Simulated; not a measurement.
## Notes on AsCl$_{5}$

```
CELL_PARAMETERS angstrom
8.06744 1.49553 -0.72481
-0.49639 6.76604 1.98154
1.17561 0.82935 6.98308
ATOMIC_POSITIONS crystal
As 0.36973 0.32335 0.35049
As 0.42798 0.86837 0.30177
Cl 0.04201 0.70017 0.00180
Cl 0.73201 0.55368 0.45530
Cl 0.33496 0.48493 0.82498
Cl 0.10279 0.62381 0.44953
Cl 0.06865 0.06875 0.18181
Cl 0.46359 0.92346 0.73661
Cl 0.92949 0.38851 0.82999
Cl 0.86200 0.91820 0.59701
Cl 0.73756 0.00246 0.98668
Cl 0.65411 0.56209 0.03566
```

Single point with r2SCAN, no spin polarisation. Cutoff 500 eV, PAW datasets, 3×3×3 (shifted by 0.5, 0.5, 0.5 steps) k mesh, fermi-dirac filling (width 0.1 eV).

Forces: The largest is on Cl8: 1.79 eV/Å, components (-0.80, 0.85, -1.35). It makes 154° with the line to a nearest neighbour, Cl12 at 3.08 Å, pointing away from it.
Electronic structure: It is a metal, with about 21 states/eV a cell as the mean within 0.25 eV of the Fermi level, mostly Cl p (92 %).
Stress: The pressure is -5.7 GPa (compression positive), so with the atoms held at these fractions the cell would first shrink; the forces are large, so a full relaxation may end otherwise. The principal stresses -6.7, -6.5, -3.9 GPa differ, so its shape would change too.
Contacts: Cl–Cl at 2.90 Å: least valence density 0.17 e/Å³ and ELF 0.13 there. As–Cl at 3.15 Å: least valence density 0.14 e/Å³ and ELF 0.24 there. As–As at 3.35 Å: least valence density 0.14 e/Å³ and ELF 0.55 there. These are pseudo-fields; inside the PAW spheres they differ from the all-electron ones.
Formation energy: 0.82 eV an atom against the elements' usual phases (free molecules for gases, crystals otherwise, with no correction for O₂ or N₂), so at this geometry it isn't bound against them. Relaxing would lower it.

Origin: a disordered cell, so it need not be a known compound. Caveats: many states at the Fermi level without spin polarisation, so a magnetic state may lie lower; the k mesh is coarse if the cell is a metal; atoms or cell far from equilibrium.

Time and hardware: the run behind this (12 atoms in its input) took 81 s of wall time on 2 threads (processor not recorded). The program was a development build.
